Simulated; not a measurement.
## C(111) with CH2F on 25 % of the top atoms and H on the rest: bands and core levels

What would XPS and angle-resolved spectra of C(111) with CH2F on 25 % of the top atoms and H on the rest look like?

Program: an electronic-structure code. Level of theory: DFT, PBE, plane-wave PAW, scalar-relativistic; PAW set soft_1. Results are calculated unless marked as measured.

## 1. Starting point

The cell holds 35 atoms: 1 F, 9 H and 25 C. Its edges and angles: a = 5.044 Å, b = 5.044 Å, c = 21.668 Å, α = 90.0°, β = 90.0°, γ = 60.0°. It derives from C. How the cell was made: terminated face; group: CH2F; share of top atoms: 0.25; rest: H; oxygen in back bonds: 0; lower face: H. Regions: ad, 7 atoms (1 C, 1 F and 5 H); L1, 4 atoms (4 C); L2, 4 atoms (4 C); L3, 4 atoms (4 C); mid, 4 atoms (4 C); rest, 12 atoms (8 C and 4 H). Vacuum lies along c.

## 2. Relaxation

Levels and vacuum steps follow bond lengths, so the atoms are relaxed first. 12 atoms are held to stand for the bulk. A dipole correction cancels the field between unlike faces.

Input file input.yaml:

```yaml
crystal:
  lattice:
    - [5.044499777, 0.0, 0.0]
    - [2.5222498885, 4.3686649563, 0.0]
    - [0.0, 0.0, 21.6679089229]
  atoms:
    - { symbol: F, position: [5.7994e-05, 0.254204333, 0.676941599] }
    - { symbol: H, position: [0.794347229, 4.5744e-05, 0.672933829] }
    - { symbol: H, position: [0.205607609, 0.79434781, 0.672933829] }
    - { symbol: C, position: [0.0, 0.0, 0.655977878] }
    - { symbol: H, position: [0.5, 0.0, 0.635209838] }
    - { symbol: H, position: [0.0, 0.5, 0.635209838] }
    - { symbol: H, position: [0.5, 0.5, 0.635209838] }
    - { symbol: C, position: [0.0, 0.0, 0.588135614] }
    - { symbol: C, position: [0.5, 0.0, 0.588135614] }
    - { symbol: C, position: [0.0, 0.5, 0.588135614] }
    - { symbol: C, position: [0.5, 0.5, 0.588135614] }
    - { symbol: C, position: [0.833333333, 0.333333333, 0.564374572] }
    - { symbol: C, position: [0.333333333, 0.333333333, 0.564374572] }
    - { symbol: C, position: [0.833333333, 0.833333333, 0.564374572] }
    - { symbol: C, position: [0.333333333, 0.833333333, 0.564374572] }
    - { symbol: C, position: [0.833333333, 0.333333333, 0.493091445] }
    - { symbol: C, position: [0.333333333, 0.333333333, 0.493091445] }
    - { symbol: C, position: [0.833333333, 0.833333333, 0.493091445] }
    - { symbol: C, position: [0.333333333, 0.833333333, 0.493091445] }
    - { symbol: C, position: [0.166666667, 0.166666667, 0.469330402] }
    - { symbol: C, position: [0.666666667, 0.166666667, 0.469330402] }
    - { symbol: C, position: [0.166666667, 0.666666667, 0.469330402] }
    - { symbol: C, position: [0.666666667, 0.666666667, 0.469330402] }
    - { symbol: C, position: [0.166666667, 0.166666667, 0.398047275] }
    - { symbol: C, position: [0.666666667, 0.166666667, 0.398047275] }
    - { symbol: C, position: [0.166666667, 0.666666667, 0.398047275] }
    - { symbol: C, position: [0.666666667, 0.666666667, 0.398047275] }
    - { symbol: C, position: [0.0, 0.0, 0.374286233] }
    - { symbol: C, position: [0.5, 0.0, 0.374286233] }
    - { symbol: C, position: [0.0, 0.5, 0.374286233] }
    - { symbol: C, position: [0.5, 0.5, 0.374286233] }
    - { symbol: H, position: [0.0, 0.0, 0.323058401] }
    - { symbol: H, position: [0.5, 0.0, 0.323058401] }
    - { symbol: H, position: [0.0, 0.5, 0.323058401] }
    - { symbol: H, position: [0.5, 0.5, 0.323058401] }
kpoints:
  mp_grid: { grid: [6, 6, 1] }
scf:
  occupations: { method: fermi_dirac, width: 0.02 }
  n_extra_bands: 25
hamiltonian:
  xc: pbe
  pseudopotentials: { kind: paw, paw: { folder: soft_1 } }
output:
  forces: true
  write_potential: true
  volumetric_format: []
efield:
  axis: 3
  dipole_correction: true
relax:
  f_tol: 0.03
  max_steps: 70
  constraints: [{ sites: [23, 24, 25, 26, 27, 28, 29, 30, 31, 32, 33, 34] }]
```

On the command line:

```bash
dft run input.yaml --threads 8 --pin off --max-ram 22528MiB --backend cpu --events-out ev --progress --plain --runs-dir out
```

Numbers of over 12 decimals in the logs are rounded to 6 here.

What it wrote:

```text
scf.n_extra_bands = 25 over 58 filled bands (N_el = 116.0): the run solves 83 bands
Engine: dft, x86_64-unknown-linux-gnu
Pseudopotentials: kind: paw
Pseudopotential: F, paw, valence charge 7, recommended cutoff 420 eV (normal), soft_1/F.paw
Pseudopotential: H, paw, valence charge 1, recommended cutoff 420 eV (normal), soft_1/H.paw
Pseudopotential: C, paw, valence charge 4, recommended cutoff 420 eV (normal), soft_1/C.paw
Functional definition: PBE
  parameter kappa = 0.804
  parameter beta = 0.066725
  exchange = pbe_x(kappa = kappa, mu = beta*pi^2/3)
  correlation = pbe_c(beta = beta)
Crystal: 35 atoms, lattice volume = 477.512 Å³
Basis set: ecut = 420 eV, 9415 PW (Γ), exchange–correlation on 72×72×300 points (8 copies of the dense FFT grid, shifted against one another)
Bands: 83, of which v1, the nominal top of the filled ones, is band 58 counted from 1 (57 counted from 0)
Symmetry: 1 space group operations
Space group: P1 (ITA 1), of the structure as read, at distance tolerance 7.8e-5 Å
k-points: 20 of 36 (time reversal used)
Non-local potential: F, projectors of the file, l = 0: 2, l = 1: 2, l = 2: 1
Non-local potential: H, projectors of the file, l = 0: 2, l = 1: 1
Non-local potential: C, projectors of the file, l = 0: 2, l = 1: 2, l = 2: 1
PAW form: soft (Blöchl's): semilocal exchange-correlation on the pseudo side does not see the compensation charge
PAW one-centre angular grid: F, 110 points (default); XC on 64 Gauss nodes
PAW one-centre angular grid: H, 110 points (default); XC on 64 Gauss nodes
PAW one-centre angular grid: C, 110 points (default); XC on 64 Gauss nodes
Initial density: superposition of atomic densities (neutral atoms: chi_scale 0, normalization atom)
Initial wavefunctions: pseudopotential atomic-orbital guess
Functional: x = pbe(κ = 0.804, μ = 0.219515), c = pbe(β = 0.066725)
SCF iter   1: F=—  HF=-7234.404312 eV  |F-HF|=—  |Δ(HF+E_count)|=         —  Δρ=9.31e-2  dr2=3.61e1  ethr=3.10e-3  p=-0.000 e·Å  D=-2.22e-8 V/Å  ΔV_dip=0.00 eV  dr2_dipole=6.96e-3  V_vac-E_F(+/−)=7.12/7.12 eV  ⟨swp⟩=9.2  Hψ=10539  notcnv=0  defer=183
efield: sawtooth ramp at fractional position 0.9500 (placed from the atoms, in the widest stretch of the axis that holds none; the zero of the levels goes with the place), width 0.1000; the density the first Hamiltonian is built on has a dipole p = -0.000 e·Å; the dipole correction subtracts the counter field D = -2.22e-8 V/Å, which shifts the + side's vacuum level by +0.00 eV against the − side's; the planar-averaged density in the ramp window peaks in size at 1.4e-6 e/Å³
preconditioner: auto → Resta (q_TF=auto, 2.155 Å⁻¹)  ε∞=2.2  [insulator: Δε(μ)=6.070 eV  Ē_g=16.767 eV  σ=0.020 eV  W_gap=1.00  n_scr=80 (ndim 8)  ℏωp=18.3 eV  f_vac=0.540  D(μ)=0.00/eV (n_scr^D=0)  ε∞_Penn≈2.2  vacuum switching on, ρ_ref=2.0e-2 e/Å³]
SCF iter   2: F=—  HF=-7223.665070 eV  |F-HF|=—  |Δ(HF+E_count)|=    1.07e1  Δρ=4.40e-2  dr2=6.68e0  ethr=3.10e-3  p=-0.071 e·Å  D=-2.70e-2 V/Å  ΔV_dip=0.58 eV  dr2_dipole=8.50e-3  V_vac-E_F(+/−)=4.13/3.54 eV  ⟨swp⟩=6.2  Hψ=3683  notcnv=0  defer=382
SCF iter   3: F=—  HF=-7221.700705 eV  |F-HF|=—  |Δ(HF+E_count)|=    1.96e0  Δρ=6.86e-3  dr2=1.86e-1  ethr=3.10e-3  p=0.037 e·Å  D=1.39e-2 V/Å  ΔV_dip=-0.30 eV  dr2_dipole=1.63e-2  V_vac-E_F(+/−)=2.33/2.63 eV  ⟨swp⟩=11.6  Hψ=5588  notcnv=0  defer=391
SCF iter   4: F=—  HF=-7221.699534 eV  |F-HF|=—  |Δ(HF+E_count)|=   1.17e-3  Δρ=2.24e-3  dr2=2.56e-2  ethr=1.60e-4  p=-0.053 e·Å  D=-2.01e-2 V/Å  ΔV_dip=0.43 eV  dr2_dipole=6.89e-3  V_vac-E_F(+/−)=2.55/2.11 eV  ⟨swp⟩=6.8  Hψ=3505  notcnv=0  defer=410
SCF iter   5: F=—  HF=-7221.701179 eV  |F-HF|=—  |Δ(HF+E_count)|=   1.65e-3  Δρ=7.92e-4  dr2=3.20e-3  ethr=2.20e-5  p=-0.004 e·Å  D=-1.68e-3 V/Å  ΔV_dip=0.04 eV  dr2_dipole=7.49e-4  V_vac-E_F(+/−)=2.31/2.28 eV  ⟨swp⟩=6.8  Hψ=3120  notcnv=0  defer=406
SCF iter   6: F=—  HF=-7221.701845 eV  |F-HF|=—  |Δ(HF+E_count)|=   6.66e-4  Δρ=2.71e-4  dr2=2.08e-4  ethr=2.76e-6  p=-0.016 e·Å  D=-6.13e-3 V/Å  ΔV_dip=0.13 eV  dr2_dipole=2.81e-6  V_vac-E_F(+/−)=2.38/2.24 eV  ⟨swp⟩=4.8  Hψ=3148  notcnv=0  defer=387
SCF iter   7: F=—  HF=-7221.702076 eV  |F-HF|=—  |Δ(HF+E_count)|=   2.32e-4  Δρ=7.13e-5  dr2=1.77e-5  ethr=1.80e-7  p=-0.015 e·Å  D=-5.78e-3 V/Å  ΔV_dip=0.13 eV  dr2_dipole=4.62e-8  V_vac-E_F(+/−)=2.37/2.25 eV  ⟨swp⟩=2.6  Hψ=2719  notcnv=0  defer=383
SCF iter   8: F=-7221.702095 eV  HF=-7221.702096 eV  |F-HF|=1.20e-6  |Δ(HF+E_count)|=   1.99e-5  Δρ=2.20e-5  dr2=2.93e-6  ethr=1.52e-8  p=-0.015 e·Å  D=-5.81e-3 V/Å  ΔV_dip=0.13 eV  dr2_dipole=2.97e-8  V_vac-E_F(+/−)=2.37/2.24 eV  ⟨swp⟩=12.0  Hψ=15523  notcnv=0
SCF 1 converged in 8 iterations: F = -7221.702095 eV  dr2 = 2.93e-6
  greatest PAW one-centre occupation: 0.933 electrons in one spin orbital (limit 2), on the F atom at site 0 (counted from 0), in its partial waves of l = 0
relax step   1: F+E_penalty+E_count = -7221.70209518 eV  Δ(F+E_penalty+E_count) = +0.000e0 eV  max|allowed force component| = 4.310e0 eV/Å  Δτ_max = 0.0000 Å  (8 SCF iters, dr2 threshold 2.25e-5 eV, accepted)
Initial density: handed on by an earlier stage of this run
Initial wavefunctions: those handed on with the density
iter 1 solved again at ethr=2.27e-4 eV; its pass at ethr=3.10e-3 eV (dr2=2.63e-1 eV) is discarded
SCF iter   1: F=—  HF=-7222.695123 eV  |F-HF|=—  |Δ(HF+E_count)|=         —  Δρ=1.22e-2  dr2=2.56e-1  ethr=2.27e-4  p=-0.015 e·Å  D=-5.81e-3 V/Å  ΔV_dip=0.13 eV  dr2_dipole=8.58e-4  V_vac-E_F(+/−)=2.40/2.28 eV  ⟨swp⟩=3.4  Hψ=7304  notcnv=0  defer=386
efield: sawtooth ramp at fractional position 0.9500 (handed on by an earlier solve), width 0.1000; the density the first Hamiltonian is built on has a dipole p = -0.015 e·Å; the dipole correction subtracts the counter field D = -5.81e-3 V/Å, which shifts the + side's vacuum level by +0.13 eV against the − side's; the planar-averaged density in the ramp window peaks in size at 4.1e-6 e/Å³
preconditioner: auto → Resta (q_TF=auto, 2.155 Å⁻¹)  ε∞=2.4  [insulator: Δε(μ)=2.844 eV  Ē_g=15.697 eV  σ=0.020 eV  W_gap=1.00  n_scr=80 (ndim 8)  ℏωp=18.3 eV  f_vac=0.561  D(μ)=0.00/eV (n_scr^D=0)  ε∞_Penn≈2.4  vacuum switching on, ρ_ref=1.8e-2 e/Å³]
SCF iter   2: F=—  HF=-7222.660811 eV  |F-HF|=—  |Δ(HF+E_count)|=   3.43e-2  Δρ=5.91e-3  dr2=4.12e-2  ethr=2.20e-4  p=-0.034 e·Å  D=-1.30e-2 V/Å  ΔV_dip=0.28 eV  dr2_dipole=8.35e-4  V_vac-E_F(+/−)=2.54/2.26 eV  ⟨swp⟩=5.0  Hψ=2456  notcnv=0  defer=382
[...]
preconditioner: auto → Resta (q_TF=auto, 2.155 Å⁻¹)  ε∞=2.4  [insulator: Δε(μ)=2.910 eV  Ē_g=15.445 eV  σ=0.020 eV  W_gap=1.00  n_scr=80 (ndim 8)  ℏωp=18.3 eV  f_vac=0.557  D(μ)=0.00/eV (n_scr^D=0)  ε∞_Penn≈2.4  vacuum switching on, ρ_ref=1.7e-2 e/Å³]
SCF iter   2: F=-7222.922138 eV  HF=-7222.922138 eV  |F-HF|=1.42e-8  |Δ(HF+E_count)|=   1.55e-5  Δρ=5.22e-6  dr2=6.96e-8  ethr=8.62e-11  p=-0.105 e·Å  D=-3.98e-2 V/Å  ΔV_dip=0.86 eV  dr2_dipole=6.54e-11  V_vac-E_F(+/−)=3.11/2.25 eV  ⟨swp⟩=8.1  Hψ=12112  notcnv=0
SCF 7 converged in 2 iterations: F = -7222.922138 eV  dr2 = 6.96e-8
relax step   7: F+E_penalty+E_count = -7222.92213825 eV  Δ(F+E_penalty+E_count) = -1.514e-7 eV  max|allowed force component| = 1.453e-2 eV/Å  Δτ_max = 0.0000 Å  (2 SCF iters, accepted)
NSCF: frozen V_eff on 20 k-points
the search or the solves at the SCF's close seem to have found levels that the self-consistency loop had missed (the run counts 1). By its estimate they hold under 1e-12 electrons; where the run keeps them, the occupations were computed again with them
WARN: The output density's exchange-correlation potential varies sharply where the density is thin. Do not read a vacuum level from v_tot or v_xc, or from such a field of the output density. On a cell that repeats whose density bears no net charge and no dipole along the vacuum's axis use v_es (v_loc + v_h of the components); under efield.dipole_correction with no amplitude use v_es + v_field, which holds any externa [...]
SCF converged after 2 iterations
Free energy (F): -7222.922138 eV
Harris-Foulkes:  -7222.922138 eV  (|F-HF|=1.42e-8)
Internal energy: -7222.922138 eV  (E = F + TS)
E sigma→0 (E₀):  -7222.922138 eV
Fermi energy:    2.903149 eV
Dipole field:    D = -0.039758 V/Å  (p = -0.104916 e·Å, saw-weighted, corrected)
Work function:   Φ+ = 3.1145 eV   Φ− = 2.2530 eV
Levels:          The Fermi level and band energies are counted from a zero that moves with the ramp; work functions are not
--- Per-component energies (eV) ---
  E_band       = -822.649601
  E_kinetic    = 2563.526322
  E_local      = -83921.954152  (includes V_loc(G=0)·N_el)
  E_nonlocal   = 666.735188
  E_hartree    = 40906.870957
  E_xc         = -1348.260041
  E_vxc        = -1672.565665  (∫ρ·V_xc dr)
  E_paw        = -2709.800669  (= ΣΔE_a)
  E_vpaw       = -272.377524  (= ΣTr[D̂ρ^β])
  E_aug_tail   = -0.008584  (compensation charges beyond the density's cutoff)
  E_efield     = 0.002086  (sawtooth field / dipole correction)
  E_vefield    = 0.256435  (∫n·V_field dr)
  E_ewald      = 36619.966755
  E_smearing   = -0.000000  (= −TS)
  E_closure    = -0.000000  (closes the sum)
  Σ components = -7222.922138   (vs F -7222.922138, Δ=0.00e0)
--- Forces (eV/Å), atoms counted from 1 ---
  atom   1  F     -0.00328258    -0.00577553    -0.00920114
  atom   2  H      0.00338395    -0.00296312    -0.00220854
  atom   3  H      0.00113408    -0.00492472    -0.00200798
  atom   4  C      0.01452911     0.00923923     0.00869855
  atom   5  H     -0.00461851    -0.00227599    -0.00164630
  atom   6  H     -0.00008820    -0.00156689    -0.00156035
  atom   7  H     -0.00356412     0.00268728     0.00383906
  atom   8  C      0.00054544     0.00036023     0.01107764
  atom   9  C     -0.00996659    -0.00036139    -0.00502902
  atom  10  C      0.00384498    -0.00068290     0.00283451
  atom  11  C     -0.00510595     0.00500733    -0.00205818
  atom  12  C     -0.00094832    -0.00664362    -0.00328145
  atom  13  C     -0.00164208     0.00227387    -0.00030259
  atom  14  C      0.00950910    -0.00227155    -0.00723494
  atom  15  C     -0.00724393     0.00170797     0.00061940
  atom  16  C      0.00055137     0.00798278     0.00341343
  atom  17  C      0.00181708    -0.00125847     0.00262518
  atom  18  C     -0.00345630     0.00246676     0.00606992
  atom  19  C      0.00640843     0.00156593     0.00382807
  atom  20  C     -0.00269489    -0.00168757    -0.00404591
  atom  21  C     -0.00000456    -0.00206251    -0.00798137
  atom  22  C     -0.00134229    -0.00081081    -0.00455737
  atom  23  C      0.00018935    -0.00070651    -0.01080261
  atom  24  C     -0.03125367    -0.02994214    -0.91884933
  atom  25  C      0.04680651    -0.00127541    -0.94008453
  atom  26  C     -0.01500781     0.04496815    -0.93188029
  atom  27  C      0.00132377    -0.01202267    -0.75055015
  atom  28  C     -0.00004567     0.00041775     0.73760442
  atom  29  C     -0.00029911     0.00015328     0.80023477
  atom  30  C      0.00035009    -0.00019508     0.79499810
  atom  31  C      0.00025870    -0.00119491     0.79221793
  atom  32  H      0.00038009     0.00016098     0.10595440
  atom  33  H      0.00121845    -0.00356982     0.11006404
  atom  34  H     -0.00279714    -0.00007292     0.10957342
  atom  35  H      0.00133065     0.00331103     0.10969523
  max |Σ_I F_I| component: 2.19e-4 eV/Å
--- Band table (eV; the first three rows and the last of 20) ---
  k-point 0: bands = [... 54 lower, 0.3778, 0.3899, 1.4365, 1.4425, 4.3527, 4.8197, 5.8367, 6.5267, ... 21 higher]
  k-point 1: bands = [... 54 lower, 0.0780, 0.1695, 0.7246, 1.1827, 4.5171, 4.9700, 6.0244, 6.6244, ... 21 higher]
  k-point 2: bands = [... 54 lower, -0.8916, -0.6569, -0.0071, 0.5278, 4.9994, 5.3826, 6.4795, 6.5749, ... 21 higher]
  k-point 19: bands = [... 54 lower, -0.5080, -0.4583, -0.2479, -0.2355, 5.5988, 5.7512, 5.8092, 6.2111, ... 21 higher]
--- Relaxed structure (7 steps of the walk, 7 accepted, 0 SCFs on fresh bases) ---
  F+E_penalty+E_count = -7222.92213825 eV   max|allowed force component| = 1.453e-2 eV/Å
  atoms:
    - { symbol: F, position: [0.00128403, 0.214728, 0.697341] }
    - { symbol: H, position: [0.794735, -0.025237, 0.679030] }
    - { symbol: H, position: [0.197619, 0.768262, 0.679270] }
    - { symbol: C, position: [-0.00179774, -0.022303, 0.662729] }
    - { symbol: H, position: [0.488598, 0.0040644, 0.637450] }
    - { symbol: H, position: [0.00231695, 0.501520, 0.637115] }
    - { symbol: H, position: [0.507443, 0.491809, 0.637552] }
    - { symbol: C, position: [0.000495925, 0.000388231, 0.590443] }
    - { symbol: C, position: [0.497767, 0.000727968, 0.586710] }
    - { symbol: C, position: [0.000285095, 0.501975, 0.586711] }
    - { symbol: C, position: [0.501687, 0.498278, 0.586817] }
    - { symbol: C, position: [0.834575, 0.332884, 0.565192] }
    - { symbol: C, position: [0.333163, 0.333701, 0.563983] }
    - { symbol: C, position: [0.832343, 0.834793, 0.564906] }
    - { symbol: C, position: [0.332974, 0.832722, 0.564980] }
    - { symbol: C, position: [0.834525, 0.331645, 0.493355] }
    - { symbol: C, position: [0.333403, 0.333427, 0.492807] }
    - { symbol: C, position: [0.833421, 0.834774, 0.493258] }
    - { symbol: C, position: [0.332012, 0.833492, 0.493281] }
    - { symbol: C, position: [0.166816, 0.166363, 0.469332] }
    - { symbol: C, position: [0.666822, 0.166821, 0.469276] }
    - { symbol: C, position: [0.166358, 0.666920, 0.469301] }
    - { symbol: C, position: [0.666712, 0.666553, 0.469783] }
    - { symbol: C, position: [0.166667, 0.166666667, 0.398047] }
    - { symbol: C, position: [0.666667, 0.166666667, 0.398047] }
    - { symbol: C, position: [0.166667, 0.666666667, 0.398047] }
    - { symbol: C, position: [0.666667, 0.666666667, 0.398047] }
    - { symbol: C, position: [0.0, 0.0, 0.374286] }
    - { symbol: C, position: [0.5, 0.0, 0.374286] }
    - { symbol: C, position: [0.0, 0.5, 0.374286] }
    - { symbol: C, position: [0.5, 0.5, 0.374286] }
    - { symbol: H, position: [0.0, 0.0, 0.323058] }
    - { symbol: H, position: [0.5, 0.0, 0.323058] }
    - { symbol: H, position: [0.0, 0.5, 0.323058] }
    - { symbol: H, position: [0.5, 0.5, 0.323058] }
```

Run time: 54 s. Hardware: 8 threads of AMD EPYC 7B13 (Zen 3), shared host; peak memory 2 GiB; 6.6 min of CPU time.

Step by step:

```csv
step,energy less that of the first step (eV),largest force component (eV/Å)
1,0.0000,4.3102
2,-0.9601,1.5990
3,-1.1997,0.2835
4,-1.2190,0.1581
5,-1.2199,0.0774
6,-1.2200,0.0148
7,-1.2200,0.0145
```

The atoms that moved most (Å):

```csv
atom,dx,dy,dz,length
F1,-0.093,-0.172,0.442,0.484
H3,-0.106,-0.114,0.137,0.208
C4,-0.065,-0.097,0.146,0.188
H2,-0.062,-0.110,0.132,0.183
H5,-0.047,0.018,0.049,0.070
H7,0.017,-0.036,0.051,0.064
C8,0.003,0.002,0.050,0.050
H6,0.016,0.007,0.041,0.045
```

Numbers from this step:

| Quantity | Value |
| --- | --- |
| free energy | -7222.9221 eV |
| Fermi energy | 2.903 eV |
| symmetry operations | 1 |
| gap on the k-mesh | 2.910 eV |
| ionisation potential, upper face | 4.575 eV |
| upper vacuum level less the lowest empty level (Kohn–Sham affinity) | 1.665 eV |
| ionisation potential, lower face | 3.714 eV |

The relaxation ends 35 meV an atom lower, with a largest force component of 0.015 eV/Å on the free atoms.

(Part 1 of 4 ends here.)

[Logs are printed without paths, hosts, clocks, repeated set-up lines and the standing remarks that a program may print on its own settings, such as how far it seeks lower states.]

[Hosts, paths, dates, database ids (printed as entryN), source tags and the programs' standing remarks are cut or masked in the printed files.]

[Maps of the electrostatic potential energy from the program leave out the sawtooth potential of an applied field or a dipole correction, so their vacuum need not be flat; work functions include it.]
